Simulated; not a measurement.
# CdO (Pm-3m): energy and pressure against volume, part 2 of 2

How does CdO (Pm-3m) respond to strong compression and slight expansion?

DFT PBE, scalar-relativistic, plane waves, PAW. Earlier steps stand in the parts before.

## 7. Volume × 0.8

input.yaml

```yaml
crystal:
  lattice:
    - [2.7223392375, 0.0, 0.0]
    - [0.0, 2.7223392375, 0.0]
    - [0.0, 0.0, 2.7223392375]
  atoms:
    - { symbol: Cd, position: [0.0, 0.0, 0.0] }
    - { symbol: O, position: [0.5, 0.5, 0.5] }
basis:
  ecutwfc: 420
  ecutrho_ratio: 4
kpoints:
  mp_grid: { grid: [12, 12, 12] }
hamiltonian:
  xc: pbe
scf:
  occupations: { method: gaussian, width: 0.05 }
output:
  forces: true
  stress: true
  eigenvalues: true
```

Started as:

```
$ dft run input.yaml --threads 1 --pin off --max-ram 2560MiB --backend cpu --events-out ev --progress --plain --runs-dir out
```

Output (excerpt; [...] marks lines left out):

```text
Warning: RAYON_NUM_THREADS=1 ignored (pool sized by the plan → 1); use --threads N
[...]
Pseudopotentials: kind: paw
Pseudopotential: Cd, paw, valence charge 20, recommended cutoff 420 eV (normal), Cd.paw
Pseudopotential: O, paw, valence charge 6, recommended cutoff 420 eV (normal), O.paw
Functional definition: PBE
[...]
Crystal: 2 atoms, lattice volume = 20.176 Å³
Basis set: ecut = 420 eV, 389 PW (Γ), exchange–correlation on 40×40×40 points (8 copies of the dense FFT grid, shifted against one another)
Bands: 17, of which v1, the nominal top of the filled ones, is band 13 counted from 1 (12 counted from 0)
Symmetry: 48 space group operations
Space group: Pm-3m (ITA 221), of the structure as read, at distance tolerance 2.7e-5 Å
k-points: 84 of 1728
[...]
SCF iter   1: F=—  HF=-8820.017047 eV  |F-HF|=—  |Δ(HF+E_count)|=         —  Δρ=4.89e-3  dr2=3.81e-3  ethr=1.77e-3  ⟨swp⟩=4.8  Hψ=6172  notcnv=0
[...]
SCF iter   6: F=-8820.016080 eV  HF=-8820.016080 eV  |F-HF|=2.36e-11  |Δ(HF+E_count)|=  5.04e-10  Δρ=6.34e-7  dr2=3.18e-11  ethr=8.55e-12  ⟨swp⟩=1.3  Hψ=3919  notcnv=0
[...]
SCF converged after 6 iterations
Free energy (F): -8820.016080 eV
[...]
E sigma→0 (E₀):  -8820.016046 eV
Entropy (-TS):   -0.000069 eV (-0.034 meV/atom)
Fermi energy:    18.327380 eV
[...]
--- Forces (eV/Å), atoms counted from 1 ---
  atom   1  Cd    -0.00000000     0.00000000     0.00000000
  atom   2  O      0.00000000    -0.00000000     0.00000000
[...]
--- Stress (GPa, compression-positive) ---
       49.169012      -0.000000       0.000000
        0.000000      49.169012       0.000000
        0.000000       0.000000      49.169012
  P = ⅓ Tr σ = 49.1690 GPa (491.690 kbar)
--- Band table (eV; the first three rows and the last of 84) ---
  k-point 0: bands = ["-83.0949", "-44.1477", "-44.1477", "-44.1477", "-0.5707", "9.1928", "9.1928", "11.6313", "11.6313", "11.6313", "16.6164", "16.6164", "16.6164", "17.6003", "33.8154", "33.8154", "36.8344"]
[...]
```

Run time: 0.77 s. Hardware: 1 thread of Intel Xeon 6975P-C (Granite Rapids), shared host; peak memory 0.34 GiB.

Read off: volume 10.088 Å³/atom, pressure 49.17 GPa, no gap.

## 8. Volume × 0.76

Edit input.yaml of step 7 so:

```diff
@@ -2,5 +2,5 @@
   lattice:
-    - [2.7223392375, 0.0, 0.0]
-    - [0.0, 2.7223392375, 0.0]
-    - [0.0, 0.0, 2.7223392375]
+    - [2.676188979, 0.0, 0.0]
+    - [0.0, 2.676188979, 0.0]
+    - [0.0, 0.0, 2.676188979]
   atoms:
```

Started as:

```
$ dft run input.yaml --threads 1 --pin off --max-ram 2560MiB --backend cpu --events-out ev --progress --plain --runs-dir out
```

Output (excerpt; [...] marks lines left out):

```text
Warning: RAYON_NUM_THREADS=1 ignored (pool sized by the plan → 1); use --threads N
[...]
[... 4 set-up lines as earlier in the session ...]
[...]
Crystal: 2 atoms, lattice volume = 19.167 Å³
Basis set: ecut = 420 eV, 365 PW (Γ), exchange–correlation on 36×36×36 points (8 copies of the dense FFT grid, shifted against one another)
Bands: 17, of which v1, the nominal top of the filled ones, is band 13 counted from 1 (12 counted from 0)
[... 2 set-up lines as earlier in the session ...]
k-points: 84 of 1728
[...]
SCF iter   1: F=—  HF=-8819.649841 eV  |F-HF|=—  |Δ(HF+E_count)|=         —  Δρ=5.95e-3  dr2=5.17e-3  ethr=1.77e-3  ⟨swp⟩=4.6  Hψ=6065  notcnv=0
[...]
SCF iter   6: F=-8819.648274 eV  HF=-8819.648274 eV  |F-HF|=2.73e-11  |Δ(HF+E_count)|=   1.19e-9  Δρ=6.53e-7  dr2=2.67e-11  ethr=7.28e-12  ⟨swp⟩=1.0  Hψ=3901  notcnv=0
[...]
SCF converged after 6 iterations
Free energy (F): -8819.648274 eV
[...]
E sigma→0 (E₀):  -8819.648241 eV
Entropy (-TS):   -0.000066 eV (-0.033 meV/atom)
Fermi energy:    19.647367 eV
[...]
--- Forces (eV/Å), atoms counted from 1 ---
  atom   1  Cd    -0.00000000    -0.00000000    -0.00000000
  atom   2  O      0.00000000    -0.00000000    -0.00000000
[...]
--- Stress (GPa, compression-positive) ---
       68.459206       0.000000       0.000000
       -0.000000      68.459206       0.000000
        0.000000       0.000000      68.459206
  P = ⅓ Tr σ = 68.4592 GPa (684.592 kbar)
--- Band table (eV; the first three rows and the last of 84) ---
  k-point 0: bands = ["-81.8602", "-42.9083", "-42.9083", "-42.9083", "0.2545", "10.2160", "10.2160", "12.9151", "12.9151", "12.9151", "17.7440", "17.7440", "17.7440", "19.1904", "35.4659", "35.4659", "38.8563"]
[...]
```

It took 0.73 s on 1 thread of Intel Xeon 6975P-C (Granite Rapids), shared host; peak memory 0.34 GiB.

Result: volume 9.583 Å³/atom, pressure 68.46 GPa, a metal on this mesh.

## 9. Volume × 0.72

Edit input.yaml of step 8 so:

```diff
@@ -2,5 +2,5 @@
   lattice:
-    - [2.676188979, 0.0, 0.0]
-    - [0.0, 2.676188979, 0.0]
-    - [0.0, 0.0, 2.676188979]
+    - [2.6283896351, 0.0, 0.0]
+    - [0.0, 2.6283896351, 0.0]
+    - [0.0, 0.0, 2.6283896351]
   atoms:
```

Started as:

```
$ dft run input.yaml --threads 1 --pin off --max-ram 2560MiB --backend cpu --events-out ev --progress --plain --runs-dir out
```

Output (excerpt; [...] marks lines left out):

```text
Warning: RAYON_NUM_THREADS=1 ignored (pool sized by the plan → 1); use --threads N
[...]
[... 4 set-up lines as earlier in the session ...]
[...]
Crystal: 2 atoms, lattice volume = 18.158 Å³
Basis set: ecut = 420 eV, 365 PW (Γ), exchange–correlation on 36×36×36 points (8 copies of the dense FFT grid, shifted against one another)
Bands: 17, of which v1, the nominal top of the filled ones, is band 13 counted from 1 (12 counted from 0)
[... 1 set-up line as earlier in the session ...]
Space group: Pm-3m (ITA 221), of the structure as read, at distance tolerance 2.6e-5 Å
k-points: 84 of 1728
[...]
SCF iter   1: F=—  HF=-8819.144296 eV  |F-HF|=—  |Δ(HF+E_count)|=         —  Δρ=6.76e-3  dr2=5.99e-3  ethr=1.77e-3  ⟨swp⟩=4.3  Hψ=6018  notcnv=0
[...]
SCF iter   6: F=-8819.142213 eV  HF=-8819.142213 eV  |F-HF|=1.82e-11  |Δ(HF+E_count)|=   1.21e-9  Δρ=7.23e-7  dr2=2.94e-11  ethr=6.79e-12  ⟨swp⟩=1.6  Hψ=4189  notcnv=0
[...]
SCF converged after 6 iterations
Free energy (F): -8819.142213 eV
[...]
E sigma→0 (E₀):  -8819.142181 eV
Entropy (-TS):   -0.000064 eV (-0.032 meV/atom)
Fermi energy:    21.119824 eV
[...]
--- Forces (eV/Å), atoms counted from 1 ---
  atom   1  Cd    -0.00000000     0.00000000     0.00000000
  atom   2  O      0.00000000    -0.00000000    -0.00000000
[...]
--- Stress (GPa, compression-positive) ---
       93.393369       0.000000       0.000000
        0.000000      93.393369       0.000000
        0.000000       0.000000      93.393369
  P = ⅓ Tr σ = 93.3934 GPa (933.934 kbar)
--- Band table (eV; the first three rows and the last of 84) ---
  k-point 0: bands = ["-80.4997", "-41.5411", "-41.5411", "-41.5411", "1.1608", "11.3340", "11.3340", "14.3328", "14.3328", "14.3328", "18.9928", "18.9928", "18.9928", "20.9786", "37.2865", "37.2865", "41.0888"]
[...]
```

Run time: 0.74 s. Hardware: 1 thread of Intel Xeon 6975P-C (Granite Rapids), shared host; peak memory 0.34 GiB.

In short: volume 9.079 Å³/atom, pressure 93.39 GPa, metallic.

## 10. Volume × 0.68

Edit input.yaml of step 9 so:

```diff
@@ -2,5 +2,5 @@
   lattice:
-    - [2.6283896351, 0.0, 0.0]
-    - [0.0, 2.6283896351, 0.0]
-    - [0.0, 0.0, 2.6283896351]
+    - [2.5787854906, 0.0, 0.0]
+    - [0.0, 2.5787854906, 0.0]
+    - [0.0, 0.0, 2.5787854906]
   atoms:
@@ -12,3 +12,3 @@
 kpoints:
-  mp_grid: { grid: [12, 12, 12] }
+  mp_grid: { grid: [14, 14, 14] }
 hamiltonian:
```

Started as:

```
$ dft run input.yaml --threads 1 --pin off --max-ram 2560MiB --backend cpu --events-out ev --progress --plain --runs-dir out
```

Output (excerpt; [...] marks lines left out):

```text
Warning: RAYON_NUM_THREADS=1 ignored (pool sized by the plan → 1); use --threads N
[...]
[... 4 set-up lines as earlier in the session ...]
[...]
Crystal: 2 atoms, lattice volume = 17.149 Å³
Basis set: ecut = 420 eV, 341 PW (Γ), exchange–correlation on 36×36×36 points (8 copies of the dense FFT grid, shifted against one another)
Bands: 17, of which v1, the nominal top of the filled ones, is band 13 counted from 1 (12 counted from 0)
[... 2 set-up lines as earlier in the session ...]
k-points: 120 of 2744
[...]
SCF iter   1: F=—  HF=-8818.459293 eV  |F-HF|=—  |Δ(HF+E_count)|=         —  Δρ=7.64e-3  dr2=6.77e-3  ethr=1.77e-3  ⟨swp⟩=4.1  Hψ=8643  notcnv=0
[...]
SCF iter   6: F=-8818.456740 eV  HF=-8818.456740 eV  |F-HF|=1.09e-11  |Δ(HF+E_count)|=  5.77e-10  Δρ=8.81e-7  dr2=3.99e-11  ethr=3.86e-12  ⟨swp⟩=1.0  Hψ=6078  notcnv=0
[...]
SCF converged after 6 iterations
Free energy (F): -8818.456740 eV
[...]
E sigma→0 (E₀):  -8818.456740 eV
Entropy (-TS):   -0.000000 eV (-0.000 meV/atom)
Fermi energy:    22.879612 eV
[...]
--- Forces (eV/Å), atoms counted from 1 ---
  atom   1  Cd    -0.00000000    -0.00000000    -0.00000000
  atom   2  O      0.00000000     0.00000000     0.00000000
[...]
--- Stress (GPa, compression-positive) ---
      125.815569       0.000000       0.000000
        0.000000     125.815569       0.000000
        0.000000       0.000000     125.815569
  P = ⅓ Tr σ = 125.8156 GPa (1258.156 kbar)
--- Band table (eV; the first three rows and the last of 120) ---
  k-point 0: bands = ["-78.9930", "-40.0250", "-40.0250", "-40.0250", "2.1641", "12.5614", "12.5614", "15.9069", "15.9069", "15.9069", "20.3872", "20.3872", "20.3872", "23.0016", "39.3053", "39.3053", "43.5715"]
[...]
```

Run time: 0.95 s. Hardware: 1 thread of Intel Xeon 6975P-C (Granite Rapids), shared host; peak memory 0.36 GiB.

This gives: volume 8.575 Å³/atom, pressure 125.82 GPa, gap on the mesh 0.26 eV.

## 11. Volume × 0.64

Edit input.yaml of step 10 so:

```diff
@@ -2,5 +2,5 @@
   lattice:
-    - [2.5787854906, 0.0, 0.0]
-    - [0.0, 2.5787854906, 0.0]
-    - [0.0, 0.0, 2.5787854906]
+    - [2.5271958813, 0.0, 0.0]
+    - [0.0, 2.5271958813, 0.0]
+    - [0.0, 0.0, 2.5271958813]
   atoms:
```

Started as:

```
$ dft run input.yaml --threads 1 --pin off --max-ram 2560MiB --backend cpu --events-out ev --progress --plain --runs-dir out
```

Output (excerpt; [...] marks lines left out):

```text
Warning: RAYON_NUM_THREADS=1 ignored (pool sized by the plan → 1); use --threads N
[...]
[... 4 set-up lines as earlier in the session ...]
[...]
Crystal: 2 atoms, lattice volume = 16.140 Å³
Basis set: ecut = 420 eV, 305 PW (Γ), exchange–correlation on 36×36×36 points (8 copies of the dense FFT grid, shifted against one another)
Bands: 17, of which v1, the nominal top of the filled ones, is band 13 counted from 1 (12 counted from 0)
[... 1 set-up line as earlier in the session ...]
Space group: Pm-3m (ITA 221), of the structure as read, at distance tolerance 2.5e-5 Å
k-points: 120 of 2744
[...]
SCF iter   1: F=—  HF=-8817.539355 eV  |F-HF|=—  |Δ(HF+E_count)|=         —  Δρ=8.67e-3  dr2=7.76e-3  ethr=1.77e-3  ⟨swp⟩=4.1  Hψ=8677  notcnv=0
[...]
SCF iter   6: F=-8817.536287 eV  HF=-8817.536287 eV  |F-HF|=4.93e-10  |Δ(HF+E_count)|=   3.58e-8  Δρ=9.42e-6  dr2=5.74e-9  ethr=3.85e-10  ⟨swp⟩=5.0  Hψ=8429  notcnv=0
[...]
SCF converged after 6 iterations
Free energy (F): -8817.536287 eV
[...]
E sigma→0 (E₀):  -8817.536287 eV
Fermi energy:    24.959812 eV
[...]
--- Forces (eV/Å), atoms counted from 1 ---
  atom   1  Cd    -0.00000000    -0.00000000    -0.00000000
  atom   2  O      0.00000000    -0.00000000    -0.00000000
[...]
--- Stress (GPa, compression-positive) ---
      168.555061       0.000000       0.000000
       -0.000000     168.555061       0.000000
        0.000000       0.000000     168.555061
  P = ⅓ Tr σ = 168.5551 GPa (1685.551 kbar)
--- Band table (eV; the first three rows and the last of 120) ---
  k-point 0: bands = ["-77.3149", "-38.3334", "-38.3334", "-38.3334", "3.2804", "13.9167", "13.9167", "17.6657", "17.6657", "17.6657", "21.9498", "21.9498", "21.9498", "25.3030", "41.5558", "41.5558", "46.3384"]
[...]
```

Run time: 0.98 s. Hardware: 1 thread of Intel Xeon 6975P-C (Granite Rapids), shared host; peak memory 0.35 GiB.

Result: volume 8.070 Å³/atom, pressure 168.56 GPa, mesh gap 0.69 eV.

## 12. The curve

```
volume (Å³/atom)  energy above the lowest (meV/atom)  pressure (GPa)  gap on the mesh (eV)  space group
           8.070                              1552.1           168.6                  0.69        Pm-3m
           8.575                              1091.8           125.8                  0.26        Pm-3m
           9.079                               749.1            93.4                  0.00        Pm-3m
           9.583                               496.1            68.5                  0.00        Pm-3m
          10.088                               312.2            49.2                  0.00        Pm-3m
          10.592                               182.0            34.2                  0.00        Pm-3m
          11.097                                93.6            22.5                  0.00        Pm-3m
          11.601                                38.1            13.2                  0.00        Pm-3m
          12.105                                 8.7             5.8                  0.00        Pm-3m
          12.610                                 0.0             0.0                  0.00        Pm-3m
          13.114                                 7.5            -4.6                  0.00        Pm-3m
```

## 13. Results

What follows sums up all 2 parts. Changes of volume or cell count from the first structure of part 1.

| quantity | value |
| --- | --- |
| range of pressure | -4.6 to 168.6 GPa |
| V0 (fit) | 12.61 Å³/atom |
| B0 (fit) | 130 GPa |
| B0′ (fit) | 4.73 |

**Reading.** A third-order Birch-Murnaghan fit follows the points with an rms miss of 0.05 meV/atom. The k mesh is not the same at all volumes. Symmetry fixes shape and sites, so only the volume changes. The gap is zero at the larger volumes and opens under compression; semilocal functionals close small gaps early. Other structures may be lower in enthalpy at these pressures.
